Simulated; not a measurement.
# CrSi6Mo2: rattling a relaxed structure

The structure comes from a generated guess, relaxed at this level; another structure or a mixture of phases may lie lower.

All numbers below come from an electronic-structure code, DFT PBE, scalar-relativistic, plane waves, PAW. Cutoff 420 eV; k points 10×10×6 on the computed 9-atom cell (Γ-centred); Gaussian smearing, width 0.01 eV; no spin polarisation.

The cell below (9 atoms, space group C222 (No. 21)) is relaxed within its symmetry.

```
CELL_PARAMETERS angstrom
2.26922 -3.96603 0.00000
2.26922 3.96603 0.00000
0.00000 0.00000 6.52407
ATOMIC_POSITIONS crystal
Cr 0.50000 0.50000 0.50000
Si 0.16940 0.33105 0.17226
Si 0.83782 0.16218 0.50000
Si 0.33105 0.16940 0.82774
Si 0.83060 0.66895 0.17226
Si 0.16218 0.83782 0.50000
Si 0.66895 0.83060 0.82774
Mo 0.00000 0.50000 0.83171
Mo 0.50000 0.00000 0.16829
```

For the test it was strained at random (σ = 1.5 % a component), the atoms were moved at random (σ = 0.05 Å), and all was relaxed again on a coarse 6×6×4 mesh (in the run’s order of axes) with 0.20 eV smearing, with no symmetry imposed.

Trial moments died out on the coarse mesh, so the last step has no spin; another magnetic start might hold.

Question: What happens?

Answer: It returns, within 1 meV/atom of the unmoved cell on that mesh and with the same symmetry when read at 0.1 Å. No instability shows in this cell; modes of other wave vectors, which need another repeat, aren't tested. Another cell of CrSi6Mo2 relaxed alike, in Immm, lies 23 meV/atom lower, so this cell isn't the stable form at this level.

Wall-clock times with 9 atoms in the input, where recorded: PBE single point (2 runs), 4.9 to 32 s each; PBE cell relaxation (3 runs), 54 s to 3.1 min each. They ran on 4 threads of Arm Neoverse N1 or Intel Xeon Platinum 8259CL (Skylake/Cascade Lake). Launch command: `dft run input.yaml --threads 4 --pin off --max-ram 8192MiB --backend cpu --events-out ev --progress --plain --runs-dir out`. Each time covers all that its run computed. The hosts were shared, so the times are rough. The program was a development build.
